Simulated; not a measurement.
Computed with DFT PBE, scalar-relativistic, plane waves, PAW. All cells share a 420 eV cutoff and Γ-centred k meshes spaced about 0.3 Å⁻¹ or finer (0.25 for metals, 2π included). No spin polarisation.

This relaxed Be3CdO4 cell comes from a structure search over trial cells.

```cif
data_structure
_symmetry_space_group_name_H-M 'Ama2'
_symmetry_Int_Tables_number 40
_cell_length_a 8.6572
_cell_length_b 7.9138
_cell_length_c 4.5237
_cell_angle_alpha 90.000
_cell_angle_beta 90.000
_cell_angle_gamma 90.000
_cell_volume 309.93
loop_
_atom_site_label
_atom_site_type_symbol
_atom_site_symmetry_multiplicity
_atom_site_Wyckoff_symbol
_atom_site_fract_x
_atom_site_fract_y
_atom_site_fract_z
_atom_site_occupancy
Be1 Be 4 a 0.50000 0.00000 0.97239 1
Be2 Be 8 c 0.57177 0.16657 0.50439 1
Cd1 Cd 4 b 0.75000 0.35232 0.98729 1
O1 O 8 c 0.54133 0.33426 0.30269 1
O2 O 4 a 0.50000 0.00000 0.31320 1
O3 O 4 b 0.75000 0.15021 0.61312 1
```

Question: Is this structure dynamically stable?

Answer: As far as tested, yes. The phonons at Γ show no imaginary mode. After random moves of the atoms it relaxes back. Other q points weren't tested. The optical modes at Γ run from 82 to 966 cm⁻¹ without the long-range field that lifts LO modes in polar insulators. Be on a site of symmetry 2 is surrounded by 3 O at 1.54–1.56 Å; Be on a site of symmetry 1 is surrounded by 4 O at 1.62–1.69 Å; Cd is surrounded by 4 O at 2.31–2.43 Å and 2 O at 2.58 Å; O on a site of symmetry 1 is surrounded by 3 Be at 1.56–1.67 Å and 1 Cd at 2.31 Å; 2 more sites not described.

Wall-clock times, where recorded: PBE cell relaxation (16 atoms), 95 s on one thread; PBE phonon run, 11 min on 3 threads. They ran on Intel Xeon 6975P-C (Granite Rapids). Launch command of the longer: `dft run input.yaml --threads 3 --pin off --max-ram 7680MiB --backend cpu --events-out ev --progress --plain --runs-dir out`. Each time covers all that its run computed. The hosts were shared, and the program was a development build.
